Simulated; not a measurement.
Method: DFT PBE, scalar-relativistic, plane waves, PAW. All cells share a 420 eV cutoff and Γ-centred k meshes spaced at most about 0.3 Å⁻¹ (about 0.25 or finer for metals, 2π included). No spin polarisation.

All energies are static (0 K, no zero-point motion).

Question: Order these relaxed structures of Ge2Sb3Se by energy, lowest first, with the energy over the lowest of them.
A.

```cif
data_structure
_symmetry_space_group_name_H-M 'I4/mmm'
_symmetry_Int_Tables_number 139
_cell_length_a 5.6278
_cell_length_b 5.6278
_cell_length_c 10.7579
_cell_angle_alpha 90.000
_cell_angle_beta 90.000
_cell_angle_gamma 90.000
_cell_volume 340.73
loop_
_atom_site_label
_atom_site_type_symbol
_atom_site_symmetry_multiplicity
_atom_site_Wyckoff_symbol
_atom_site_fract_x
_atom_site_fract_y
_atom_site_fract_z
_atom_site_occupancy
Ge1 Ge 4 e 0.50000 0.50000 0.23354 1
Sb1 Sb 4 d 0.00000 0.50000 0.25000 1
Sb2 Sb 2 a 0.00000 0.00000 0.00000 1
Se1 Se 2 b 0.50000 0.50000 0.00000 1
```

B.

```cif
data_structure
_symmetry_space_group_name_H-M 'P6/mmm'
_symmetry_Int_Tables_number 191
_cell_length_a 6.5680
_cell_length_b 6.5680
_cell_length_c 4.5304
_cell_angle_alpha 90.000
_cell_angle_beta 90.000
_cell_angle_gamma 120.000
_cell_volume 169.25
loop_
_atom_site_label
_atom_site_type_symbol
_atom_site_symmetry_multiplicity
_atom_site_Wyckoff_symbol
_atom_site_fract_x
_atom_site_fract_y
_atom_site_fract_z
_atom_site_occupancy
Ge1 Ge 2 c 0.33333 0.66667 0.00000 1
Sb1 Sb 3 g 0.50000 0.00000 0.50000 1
Se1 Se 1 b 0.00000 0.00000 0.50000 1
```

C.

```cif
data_structure
_symmetry_space_group_name_H-M 'P4/mmm'
_symmetry_Int_Tables_number 123
_cell_length_a 5.8113
_cell_length_b 5.8113
_cell_length_c 5.6508
_cell_angle_alpha 90.000
_cell_angle_beta 90.000
_cell_angle_gamma 90.000
_cell_volume 190.83
loop_
_atom_site_label
_atom_site_type_symbol
_atom_site_symmetry_multiplicity
_atom_site_Wyckoff_symbol
_atom_site_fract_x
_atom_site_fract_y
_atom_site_fract_z
_atom_site_occupancy
Ge1 Ge 2 e 0.00000 0.50000 0.50000 1
Sb1 Sb 1 d 0.50000 0.50000 0.50000 1
Sb2 Sb 2 f 0.00000 0.50000 0.00000 1
Se1 Se 1 c 0.50000 0.50000 0.00000 1
```

D.

```cif
data_structure
_symmetry_space_group_name_H-M 'P-3m1'
_symmetry_Int_Tables_number 164
_cell_length_a 5.1162
_cell_length_b 5.1162
_cell_length_c 6.3399
_cell_angle_alpha 90.000
_cell_angle_beta 90.000
_cell_angle_gamma 120.000
_cell_volume 143.72
loop_
_atom_site_label
_atom_site_type_symbol
_atom_site_symmetry_multiplicity
_atom_site_Wyckoff_symbol
_atom_site_fract_x
_atom_site_fract_y
_atom_site_fract_z
_atom_site_occupancy
Ge1 Ge 2 d 0.33333 0.66667 0.65981 1
Sb1 Sb 2 d 0.33333 0.66667 0.21335 1
Sb2 Sb 1 a 0.00000 0.00000 0.00000 1
Se1 Se 1 b 0.00000 0.00000 0.50000 1
```

Answer: D (0 meV/atom), B (117 meV/atom), C (190 meV/atom), A (204 meV/atom). Forms: D P-3m1; B P6/mmm; C P4/mmm; A I4/mmm. All come from invented guesses. The lowest form computed isn't among them: it has space group P-4m2 (No. 115), 25.8 Å³/atom and lies 39 meV/atom below the best shown. Even the lowest of the cells shown lies +0.24 eV/atom against the elements.

For metals, differences of a few meV/atom aren't resolved. These runs have no spin–orbit coupling, which can matter for Sb. Cells relaxed within their symmetry can be saddle points. Some types were kept out of the candidates beforehand, so the set may lack a known form.
